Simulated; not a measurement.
# Kick test of a cell of IrW

The cell was reached from a generator's guess, though it ends in a space group that the part of the Crystallography Open Database at hand lists for this formula.

All numbers below come from an electronic-structure code, DFT PBE, scalar-relativistic, plane waves, PAW. Plane waves to 420 eV, a k mesh through Γ of 8×12×8 on the computed 4-atom cell and Gaussian smearing (0.10 eV); no spin polarisation.

The cell below (4 atoms, space group Pmma (No. 51)) is relaxed within its symmetry.

```cif
data_structure
_symmetry_space_group_name_H-M 'P 1'
_symmetry_Int_Tables_number 1
_cell_length_a 4.4866
_cell_length_b 2.7829
_cell_length_c 4.8522
_cell_angle_alpha 90.000
_cell_angle_beta 90.000
_cell_angle_gamma 90.000
_cell_volume 60.58
loop_
_atom_site_label
_atom_site_type_symbol
_atom_site_fract_x
_atom_site_fract_y
_atom_site_fract_z
_atom_site_occupancy
Ir1 Ir 0.25000 0.50000 0.32287 1
Ir2 Ir 0.75000 0.50000 0.67713 1
W1 W 0.75000 0.00000 0.17259 1
W2 W 0.25000 0.00000 0.82741 1
```

For the test a repeat of it with 8 atoms (edges 2.78, 4.85, 8.97 Å) was strained at random (σ = 1.5 % a component), the atoms were moved at random (σ = 0.10 Å), and all was relaxed again on a coarse 8×4×4 mesh (in the run’s order of axes) with 0.20 eV smearing, with no symmetry imposed.

These runs have no spin–orbit coupling, which can matter for Ir and W.

Problem. Does it come back?

Solution. It returns, within 1 meV/atom of the unmoved cell on that mesh and with the same symmetry when read at 0.1 Å. No instability shows in this cell; modes of other wave vectors, which need another repeat, aren't tested.

Wall-clock times, where recorded: PBE single point (8 atoms), 11 s; PBE cell relaxation (2 runs, 4 to 8 atoms), 51 s to 3.3 min each. They ran on one thread of Intel Xeon 6975P-C (Granite Rapids). Launch command: `dft run input.yaml --threads 1 --pin off --max-ram 2560MiB --backend cpu --events-out ev --progress --plain --runs-dir out`. The times give a sense of scale, and aren't a controlled comparison. The hosts were shared with other jobs. The program was a development build.
